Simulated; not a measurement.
**What a trial cell of Na2Cr relaxes into**

The calculation used an electronic-structure code, DFT PBE, scalar-relativistic, plane waves, PAW. Cutoff 420 eV, Γ-centred k mesh, Gaussian smearing, collinear spin, first started from parallel moments.

The start puts Na2Cr on the sites of a reported Hg2Rh cell (P4/mmm, No. 123), with Cr in place of Rh, Na in place of Hg, at a guessed volume.

```
Na Cr
1.0
     4.29590    0.00000    0.00000
     0.00000    4.29590    0.00000
     0.00000    0.00000    2.82995
Na Cr
2 1
Direct
  0.00000 0.50000 0.50000
  0.50000 0.00000 0.50000
  0.00000 0.00000 0.00000
```

Cell and atoms relax at zero pressure; the relaxation can't lower the symmetry of the start. After a coarse first stage the cell is made exact in the group found at 0.06 Å.

Energies over the elements count from the elements' standard structures at the same level, with no empirical corrections.

(1) Describe the relaxed structure.

(2) What are its volume, energy, gap and moment?

Answers

(1) It keeps P4/mmm (No. 123). Conventional cell: a = 5.632 Å, c = 3.249 Å. Na has 2 Na at 3.25 Å, 4 Cr at 3.25 Å and 4 Na at 3.98 Å; around Cr lie 2 Cr at 3.25 Å and 8 Na at 3.25 Å.

Space group P4/mmm (No. 123). a = 5.632 Å, b = 5.632 Å, c = 3.249 Å, α = 90.00°, β = 90.00°, γ = 90.00°
```csv
atom,site,symmetry,x,y,z
Na,2e,mmm.,0.0000,0.5000,0.5000
Cr,1a,4/mmm,0.0000,0.0000,0.0000
```

(2) The volume per atom is 34.35 Å³ and the density is 1.58 g/cm³. The energy over the elements is 0.81 eV/atom and the gap on the 8×8×14 mesh is 0 eV (a metal). The net moment per atom is 1.67 μB and the largest site moment is 4.43 μB.

The final run used a 8×8×14 mesh on its 3-atom cell and 0.10 eV smearing. The k mesh leaves about 4 meV/atom of noise in metals. Symmetry constrained the relaxation, so the result can be a saddle point.

Cost: 3 runs of about 4 core-minutes in all, on Arm Neoverse V1 (shared hosts).